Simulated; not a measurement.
Runs of the program on TiTe. The structure is cubic, space group Pm-3m (No. 221). Conventional cell: a = 3.631 Å, b = 3.631 Å, c = 3.631 Å, α = 90.00°, β = 90.00°, γ = 90.00°. Ti (site symmetry m-3m) is surrounded by 8 Te at 3.14 Å. Te (site symmetry m-3m) is surrounded by 8 Ti at 3.14 Å. The cell comes from a database or a generator and needn't be the stable form of this composition.

| potentials or basis | spin | U | fixed moment (μB) | cutoff (eV) | gap on the mesh (eV) | pressure (GPa) | moment (μB) |
| --- | --- | --- | --- | --- | --- | --- | --- |
| all-electron LAPW, scalar-relativistic | collinear, ferromagnetic start | Ti d U = 6 eV | 1.0 | 183 | - | 7.8 | - |
| all-electron LAPW, scalar-relativistic | collinear, ferromagnetic start | Ti d U = 3 eV | - | 183 | (b) | 2.9 | 2.00 |
| all-electron LAPW, scalar-relativistic | collinear, program default start | Ti d U = 6 eV | - | 183 | 0.33 | 7.9 | 2.00 |
| all-electron LAPW, relativistic spinors | non-collinear, random start, SOC | Ti d U = 6 eV | - | 184 | (a) | 8.0 | 2.00 |

Alike in all rows: task single point; level PBE+U; cell as given; k mesh 5 × 5 × 5; smearing gaussian 0.05 eV; basis error allowed 0.001 eV/atom.

Task: Fill in the values left out.

Result: (a) 0.35; (b) 0.34.

Caveats: U is the effective U less J, on atomic orbitals that reach past the spheres; the U is typed as a test and isn't derived for this compound; an odd mesh through Γ misses points on the zone boundary, where band edges often lie (some runs); spin-orbit coupling is left out, which moves the levels of the heavy elements (some runs); the k mesh is thin for a metal, which can move the energy by tens of meV per atom (some runs); the total moment is fixed, so each spin has its own Fermi level (some runs).

A k mesh can miss the band edges, and rows without SOC leave out spin-orbit coupling on Te.

Wall time of the runs with 2 atoms in the input: PBE+U single point (3 runs), 24 to 34 s each; PBE+U single point with spin-orbit coupling, 3.1 min. They ran on one thread of Arm Neoverse V2. Launch command: `dft run input.yaml --threads 1 --pin off --max-ram 3072MiB --backend cpu --events-out ev --progress --plain --runs-dir out`. This isn't a like-for-like benchmark. The hosts were shared, and the program was a development build.
